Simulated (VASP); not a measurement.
# ZrO2 (Fm-3m) in VASP: further runs

Aim: see how the results for ZrO2 move with the level of theory and the settings. Levels: PBE, HSE06, r2SCAN. Tasks: relaxation of cell and atoms, electrostatic potential.

Program: VASP 6.6.1. These are calculated values, not measurements. Logs are shortened: lines on timing, memory, paths and dates and some standing lists are left out, and cuts for length are marked.

### Step 1. The crystal as given

Symmetry: Fm-3m, No. 225, cubic system. Conventional cell: a = 5.070 Å, b = 5.070 Å, c = 5.070 Å, α = 90.00°, β = 90.00°, γ = 90.00°. Around Zr (site symmetry m-3m) lie 8 O at 2.20 Å. O (site symmetry -43m) has 4 Zr at 2.20 Å as nearest neighbours.

The cell was built by a generator and needn't be a form met in nature.

### Step 2. Relaxation of cell and atoms, PBE

File INCAR:

```
PREC = Accurate
ENCUT = 600
EDIFF = 1E-6
ISMEAR = 0
SIGMA = 0.02
LREAL = F
LASPH = T
NELM = 120
ALGO = Normal
ISIF = 3
LWAVE = F
LCHARG = F
GGA = PE
IBRION = 2
NSW = 60
EDIFFG = -0.005
```

File KPOINTS:

```
regular mesh
0
Gamma
  10 10 10
```

File POSCAR:

```
ZrO2
1.0
    0.0000000000      2.5350000000      2.5350000000
    2.5350000000      0.0000000000      2.5350000000
    2.5350000000      2.5350000000      0.0000000000
Zr O
1 2
Direct
    0.0000000000      0.0000000000      0.0000000000
    0.2500000000      0.2500000000      0.2500000000
    0.7500000000      0.7500000000      0.7500000000
```

Potentials or basis: VASP PAW PBE potentials, release 64 (Zr_sv, O).

The run is started by

```console
$ cat potpaw_PBE.64/Zr_sv/POTCAR potpaw_PBE.64/O/POTCAR > POTCAR
$ mpirun -np 1 vasp_std > vasp.out
```

OUTCAR:

```text
PREC = Accurate
   ENCUT = 600
   EDIFF = 1E-6
   ISMEAR = 0
   LREAL = F
   LASPH = T
   NELM = 120
   ISIF = 3
   GGA = PE
   IBRION = 2
   NSW = 60
   EDIFFG = -0.005

 ion  position               nearest neighbor table
   1  0.000  0.000  0.000-   3 2.20   3 2.20   3 2.20   2 2.20   3 2.20   2 2.20   2 2.20   2 2.20

   2  0.250  0.250  0.250-   1 2.20   1 2.20   1 2.20   1 2.20
   3  0.750  0.750  0.750-   1 2.20   1 2.20   1 2.20   1 2.20

  LATTYP: Found a face centered cubic cell.
 ALAT       =     5.0700000000

  Lattice vectors:

 A1 = (   0.0000000000,   2.5350000000,   2.5350000000)
 A2 = (   2.5350000000,   0.0000000000,   2.5350000000)
 A3 = (   2.5350000000,   2.5350000000,   0.0000000000)

Analysis of symmetry for initial positions (statically):
=====================================================================
 Subroutine PRICEL returns:
 Original cell was already a primitive cell.

 Routine SETGRP: Setting up the symmetry group for a
 face centered cubic supercell.

 Subroutine GETGRP returns: Found 48 space group operations
 (whereof 48 operations were pure point group operations)
 out of a pool of 48 trial point group operations.

The static configuration has the point symmetry O_h .

Analysis of symmetry for dynamics (positions and initial velocities):
=====================================================================
 Subroutine PRICEL returns:
 Original cell was already a primitive cell.

 Routine SETGRP: Setting up the symmetry group for a
 face centered cubic supercell.

 Subroutine GETGRP returns: Found 48 space group operations
 (whereof 48 operations were pure point group operations)
 out of a pool of 48 trial point group operations.

The dynamic configuration has the point symmetry O_h .

 Subroutine INISYM returns: Found 48 space group operations
 (whereof 48 operations are pure point group operations),
 and found     1 'primitive' translations

----------------------------------------------------------------------------------------

                                     Primitive cell

  volume of cell :      32.5810

  direct lattice vectors                    reciprocal lattice vectors
     0.000000000  2.535000000  2.535000000    -0.197238659  0.197238659  0.197238659
     2.535000000  0.000000000  2.535000000     0.197238659 -0.197238659  0.197238659
     2.535000000  2.535000000  0.000000000     0.197238659  0.197238659 -0.197238659

  length of vectors
     3.585031381  3.585031381  3.585031381     0.341627378  0.341627378  0.341627378

  position of ions in fractional coordinates (direct lattice)
     0.000000000  0.000000000  0.000000000
     0.250000000  0.250000000  0.250000000
     0.750000000  0.750000000  0.750000000

  ion indices of the primitive-cell ions
   primitive index   ion index
                 1           1
                 2           2
                 3           3

----------------------------------------------------------------------------------------

 KPOINTS: regular mesh

Automatic generation of k-mesh.
 Grid dimensions read from file:
 generate k-points for:   10   10   10

 Generating k-lattice:

  Cartesian coordinates                     Fractional coordinates (reciprocal lattice)
    -0.019723866  0.019723866  0.019723866     0.100000000  0.000000000  0.000000000
     0.019723866 -0.019723866  0.019723866     0.000000000  0.100000000  0.000000000
     0.019723866  0.019723866 -0.019723866     0.000000000  0.000000000  0.100000000

  Length of vectors
     0.034162738  0.034162738  0.034162738

  Shift w.r.t. Gamma in fractional coordinates (k-lattice)
     0.000000000  0.000000000  0.000000000

 Subroutine IBZKPT returns following result:
 ===========================================

 Found     47 irreducible k-points:

 Following reciprocal coordinates:
            Coordinates               Weight
  0.000000  0.000000  0.000000      1.000000
  0.100000  0.000000  0.000000      8.000000
  0.200000  0.000000  0.000000      8.000000
  0.300000  0.000000  0.000000      8.000000
  0.400000  0.000000  0.000000      8.000000
  0.500000  0.000000  0.000000      4.000000
[... 16 lines left out ...]
  0.300000  0.300000  0.000000      6.000000
  0.400000  0.300000  0.000000     24.000000
 [... further k-points ...]
   k-points           NKPTS =     47   k-points in BZ     NKDIM =     47   number of bands    NBANDS=     16
   number of dos      NEDOS =    301   number of ions     NIONS =      3
   total plane-waves  NPLWV =  27000
   dimension x,y,z NGX =    30 NGY =   30 NGZ =   30
   dimension x,y,z NGXF=    60 NGYF=   60 NGZF=   60
   ions per type =               1   2
   NGX,Y,Z   is equivalent  to a cutoff of  13.91, 13.91, 13.91 a.u.
   NGXF,Y,Z  is equivalent  to a cutoff of  27.82, 27.82, 27.82 a.u.
 SYSTEM =  unknown system
   PREC   = accura    normal or accurate (medium, high low for compatibility)
   ISTART =      0    job   : 0-new  1-cont  2-samecut
   ICHARG =      2    charge: 1-file 2-atom 10-const
   ISPIN  =      1    spin polarized calculation?
   LNONCOLLINEAR =      F non collinear calculations
   LSORBIT =      F    spin-orbit coupling
   LASPH  =      T    aspherical Exc in radial PAW
   ENCUT  =  600.0 eV  44.10 Ry    6.64 a.u.   7.16  7.16  7.16*2*pi/ulx,y,z
   NELM   =    120;   NELMIN=  2; NELMDL= -5     # of ELM steps
   EDIFF  = 0.1E-05   stopping-criterion for ELM
   LREAL  =      F    real-space projection
   EDIFFG = -.5E-02   stopping-criterion for IOM
   NSW    =     60    number of steps for IOM
   IBRION =      2    ionic relax: 0-MD 1-quasi-New 2-CG
   NFREE  =      1    steps in history (QN), initial steepest desc. (CG)
   ISIF   =      3    stress and relaxation
   ISYM   =      2    0-nonsym 1-usesym 2-fastsym
   POTIM  = 0.5000    time-step for ionic-motion
   TEBEG  =    0.0;   TEEND  =   0.0 temperature during run
   PSTRESS=    0.0 pullay stress
   NELECT =      24.0000    total number of electrons
   NUPDOWN=      -1.0000    fix difference up-down
   EMIN   =  10.00;   EMAX   =-10.00  energy-range for DOS
   EFERMI =   0.00;   METHOD = LEGACY
   ISMEAR =     0;   SIGMA  =   0.02  broadening in eV -4-tet -1-fermi 0-gaus
   EFERMI_NEDOS =   21; number of points for ismear=-14 and -15
   IALGO  =     38    algorithm
   IMIX   =      4    mixing-type and parameters
     AMIX     =   0.40;   BMIX     =  1.00
     AMIX_MAG =   1.60;   BMIX_MAG =  1.00
  volume/ion in A,a.u.               =      10.86        73.29
  Fermi-wavevector in a.u.,A,eV,Ry     =   1.478509  2.793977 29.742181  2.185989
  Thomas-Fermi vector in A             =   2.592781
   LORBIT       =      0    0 simple, 1 ext, 2 COOP (PROOUT), +10 PAW based schemes
   GGA     = PE    functional components
   LHFCALC =     F    Hartree Fock is set to
   AEXX    =    0.0000 exact exchange contribution
   IVDW    =     0    specifies the selected vdW correction
   LEPSILON=     F    determine dielectric tensor
   LRPA    =     F    only Hartree local field effects (RPA)
 conjugate gradient relaxation of ions
 non-spin polarized calculation
 Gauss-broadening in eV      SIGMA  =   0.02
  energy-cutoff  :      600.00
  volume of cell :       32.58
 maximum number of plane-waves:      1106
 NGX is ok and might be reduce to    30
   NGX = 15   NGY = 15   NGZ = 15

--------------------------------------- Ionic step        1  -------------------------------------------

 number of electron      23.9999997 magnetization

 Free energy of the ion-electron system (eV)
  ---------------------------------------------------
  ext. energy  EPLUGINS =         0.00000000
  ---------------------------------------------------
  free energy    TOTEN  =       -28.55185159 eV

  energy without entropy =      -28.55185159  energy(sigma->0) =      -28.55185159

------------------------ aborting loop because EDIFF is reached ----------------------------------------

  FORCE on cell =-STRESS in cart. coord.  units (eV):
  Direction    XX          YY          ZZ          XY          YZ          ZX
  --------------------------------------------------------------------------------------
  -------------------------------------------------------------------------------------
  Total        1.3876245      1.3876245      1.3876245      0.0000000     -0.0000000     -0.0000000
  in kB       68.2368012     68.2368012     68.2368012      0.0000000     -0.0000000     -0.0000000
  external PRESSURE =      68.2368012 kB  Pullay stress =       0.0000000 kB
[... 59 lines left out ...]
  energy  without entropy=      -28.5349294537  energy(sigma->0) =      -28.53492945

--------------------------------------- Ionic step        3  -------------------------------------------

 number of electron      23.9999994 magnetization

 Free energy of the ion-electron system (eV)
  ---------------------------------------------------
  ext. energy  EPLUGINS =         0.00000000
  ---------------------------------------------------
  free energy    TOTEN  =       -28.57079087 eV

  energy without entropy =      -28.57079087  energy(sigma->0) =      -28.57079087

 E-fermi :   7.1533     XC(G=0): -11.6970

 val. band max:        7.0422642912   @ k =   0.5000   0.5000   0.0000
 cond. band min:      10.3521272393   @ k =   0.0000   0.0000   0.0000
 fundamental gap:      3.3098629481
 Fermi energy:         7.1532749285

 k-point     1 :       0.0000    0.0000    0.0000
  band No.  band energies     occupation
      1     -41.1209      2.00000
      2     -18.9390      2.00000
      3     -18.9390      2.00000
      4     -18.9390      2.00000
      5     -11.0773      2.00000
      6      -8.5791      2.00000
[... 8 lines left out ...]
     15      13.5044      0.00000
     16      16.2175      0.00000
[... 420 lines left out ...]
  band No.  band energies     occupation
      1     -41.0751      2.00000
      2     -19.4918      2.00000
      3     -19.0906      2.00000
      4     -19.0644      2.00000
      5      -9.5615      2.00000
      6      -9.4692      2.00000
[... 8 lines left out ...]
     15      13.7674      0.00000
     16      14.2485      0.00000

 [... further k-points ...]

------------------------ aborting loop because EDIFF is reached ----------------------------------------

  FORCE on cell =-STRESS in cart. coord.  units (eV):
  Direction    XX          YY          ZZ          XY          YZ          ZX
  --------------------------------------------------------------------------------------
  -------------------------------------------------------------------------------------
  Total       -0.0131720     -0.0131720     -0.0131720      0.0000000     -0.0000000     -0.0000000
  in kB       -0.6299983     -0.6299983     -0.6299983      0.0000000     -0.0000000     -0.0000000
  external PRESSURE =      -0.6299983 kB  Pullay stress =       0.0000000 kB
[... 18 lines left out ...]
  FREE ENERGIE OF THE ION-ELECTRON SYSTEM (eV)
  ---------------------------------------------------
  free  energy   TOTEN  =       -28.5707908684 eV

  energy  without entropy=      -28.5707908684  energy(sigma->0) =      -28.57079087

 reached required accuracy - stopping structural energy minimisation
```

It took 38 s on 1 thread of Intel Xeon 6975P-C (Granite Rapids), shared host; peak memory 0.19 GiB.

What came out:

```yaml
Free_energy: -28.5708 eV
Relaxed_volume: 11.17 Å³/atom
Relaxed_cell: a = 3.618 Å, b = 3.618 Å, c = 3.618 Å, α = 60.00°, β = 60.00°, γ = 60.00°
Space_group_after_relaxing_to_0.05_Å: Fm-3m (No. 225)
Energy_gained_by_relaxing: 6.3 meV/atom
Ionic_steps: 3
Pressure_after_relaxing: -0.1 GPa
Band_gap_on_the_k_mesh: 3.31 eV, indirect (least direct gap 3.74 eV)
```

Step by step:
| step | energy change (eV) | largest force (eV/Å) | pressure (GPa) | volume (Å³) |
| --- | --- | --- | --- | --- |
| 1 | 0.0000 | 0.0000 | 6.82 | 32.58 |
| 2 | 0.0169 | 0.0000 | -8.41 | 34.81 |
| 3 | -0.0189 | 0.0000 | -0.06 | 33.50 |

Final structure:
```yaml
crystal:
  lattice:
    - [0.00000, 2.55857, 2.55857]
    - [2.55857, 0.00000, 2.55857]
    - [2.55857, 2.55857, 0.00000]
  atoms:
    - { symbol: Zr, position: [0.00000, 0.00000, 0.00000] }
    - { symbol: O, position: [0.25000, 0.25000, 0.25000] }
    - { symbol: O, position: [0.75000, 0.75000, 0.75000] }
```

A k mesh can miss the band edges. A hybrid or GW would open this gap; PBE tends to underestimate it.

(Continued in part 2 of 2.)
